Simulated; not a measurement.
**Settings compared: SbRh**

input.yaml:

```yaml
crystal:
  lattice:
    - [0.0, 2.76679, 2.76679]
    - [2.76679, 0.0, 2.76679]
    - [2.76679, 2.76679, 0.0]
  atoms:
    - { symbol: Sb, position: [0.0, 0.0, 0.0] }
    - { symbol: Rh, position: [0.5, 0.5, 0.5] }
  symmetry: { tolerance: 0.0003 }
kpoints:
  mp_grid: { grid: [6, 6, 6], shift: [0, 0, 0] }
magnetization:
  spin_polarized: false
scf:
  occupations: { method: fermi_dirac, width: 0.0229 }
hamiltonian:
  pseudopotentials: { kind: paw }
  xc: r2scan
basis:
  ecutwfc: 500
output:
  forces: true
  stress: true
  eigenvalues: true
  write_density: true
  write_potential: true
  elf: true
  volumetric_format: npy
```

Run with:

```bash
dft run input.yaml --threads 1 --pin off --max-ram 2560MiB --backend cpu --events-out ev --progress --plain --runs-dir out
```

Origin of the cell: a known structure type with other elements, at an estimated volume, so it need not be a known compound.

Output of this run (shortened):

```
Pseudopotentials: kind: paw
Pseudopotential: Sb, paw, valence charge 15, recommended cutoff 500 eV (meta_gga), Sb.paw
Pseudopotential: Rh, paw, valence charge 17, recommended cutoff 500 eV (meta_gga), Rh.paw
Functional definition: r2SCAN
  exchange = r2scan_x(k0 = k0, k1 = k1, a1 = a1)
  correlation = r2scan_c
Crystal: 2 atoms, lattice volume = 42.360 Å³
Basis set: ecut = 500 eV, 1067 PW (Γ), exchange–correlation on 120×120×120 points (64 copies of the dense FFT grid, shifted against one another)
Bands: 20, of which v1, the nominal top of the filled ones, is band 16 counted from 1 (15 counted from 0)
Symmetry: 48 space group operations
Space group: Fm-3m (ITA 225), of the structure as read, at distance tolerance 1.0e-3 Å
[… 7 lines left out …]
Initial density: superposition of atomic densities (neutral atoms: chi_scale 0, normalization atom), corrected by the library's trained network
Functional: x = r2scan, c = r2scan; τ floored in thin density (d = 2e-4 eV/Å³)
SCF iter   1: F=—  HF=-12914.526187 eV  Δρ=8.79e-3  dr2=3.32e-2  dr2_τ=1.90e-2
SCF iter   2: F=—  HF=-12914.559019 eV  Δρ=1.17e-2  dr2=6.43e-2  dr2_τ=5.72e-3  defer=2
SCF iter   3: F=—  HF=-12914.549260 eV  Δρ=3.30e-3  dr2=2.55e-3  dr2_τ=1.11e-4  defer=2
SCF iter   4: F=—  HF=-12914.549455 eV  Δρ=5.45e-4  dr2=4.93e-5  dr2_τ=1.49e-5  defer=2
SCF iter   5: F=—  HF=-12914.549460 eV  Δρ=1.51e-4  dr2=5.48e-6  dr2_τ=2.42e-7  defer=2
SCF iter   6: F=—  HF=-12914.549461 eV  Δρ=3.42e-5  dr2=1.58e-7  dr2_τ=1.12e-8  defer=2
SCF iter   7: F=-12914.549461 eV  HF=-12914.549461 eV  Δρ=2.60e-6  dr2=1.60e-9  dr2_τ=2.43e-10
SCF 1 converged in 7 iterations: F = -12914.549461 eV  dr2 = 1.60e-9
SCF converged after 7 iterations
Free energy (F): -12914.549461 eV
Harris-Foulkes:  -12914.549461 eV  (|F-HF|=6.55e-10)
Internal energy: -12914.546777 eV  (E = F + TS)
E sigma→0 (E₀):  -12914.548119 eV
Entropy (-TS):   -0.002684 eV (-1.342 meV/atom)
Fermi energy:    13.884794 eV
--- Per-component energies (eV) ---
  E_band       = -345.000646
  E_kinetic    = 780.295604
  E_local      = -3479.028647  (includes V_loc(G=0)·N_el)
  E_nonlocal   = 723.870979
  E_hartree    = 1402.403298
  E_xc         = -342.802929
  E_vxc        = -415.196734  (∫ρ·V_xc dr)
  E_paw        = -8210.077387  (= ΣΔE_a)
  E_vpaw       = -787.994080  (= ΣTr[D̂ρ^β])
  E_aug_tail   = 0.000642  (compensation charges beyond the density's cutoff)
  E_vtau       = 28.245925  (kinetic-family band-sum trace: ∫τ·v_τ [+ j·A + Jᵃ·Aᵃ] dr)
  E_ewald      = -3789.344415
  E_core_change = 0.136078  (= ΣΔE_core)
  E_smearing   = -0.002684  (= −TS)
  Σ components = -12914.549461   (vs F -12914.549461, Δ=0.00e0)
--- Forces (eV/Å), atoms counted from 1 ---
  atom   1  Sb    -0.000000     0.000000    -0.000000
  atom   2  Rh     0.000000    -0.000000     0.000000
  max |Σ_I F_I| component: 0.0 eV/Å
--- Stress (GPa, compression-positive) ---
       -8.930564       0.000000       0.000000
        0.000000      -8.930564       0.000000
       -0.000000       0.000000      -8.930564
  P = ⅓ Tr σ = -8.9306 GPa (-89.306 kbar)
```

The same input was run again with these changes:

1. `scf.initial_density.chi_scale` default → 0.0; `scf.occupations.method` fermi_dirac → gaussian; `scf.occupations.width` 0.0229 → 0.005; `hamiltonian.pseudopotentials` { kind: paw } → { kind: nc, accuracy: standard }
2. `scf.occupations.method` fermi_dirac → cold; `scf.occupations.width` 0.0229 → 0.001
3. `scf.lower_state_search` default → light; `crystal.symmetry` { tolerance: 0.0003 } → { detect: false }
4. `crystal.lattice` scaled; `scf.max_iter` default → 80

```tsv
run	end	SCF iterations	P (GPa)	max force component (eV/Å)	moment (μB)	ΔE(σ→0) (meV/atom)
base	converged	7	-8.93	0.000	–	0
1	converged	8	-9.93	0.000	–	–
2	converged	7	-8.94	0.000	–	0.31
3	converged	7	-8.93	0.000	–	0.00
4	converged	8	336.11	0.000	–	–
```

Energies are compared only where functional, datasets, charge and starting cell are the same.

Not properties of the system: run 4 (a lattice far too small).

Caveats of the base run: no moments, though an odd count or open d shells may carry them; no spin-orbit coupling, though heavy elements are present; the k mesh is coarse if the cell is a metal.

Run 1: the cutoff lies below the datasets' advice; the norm-conserving files were made for PBE, not for this functional.

Time of the base run: 2.8 s on 1 thread of Arm Neoverse V2, with other jobs on the host, peak memory 0.41 GiB, from the program's own first density.
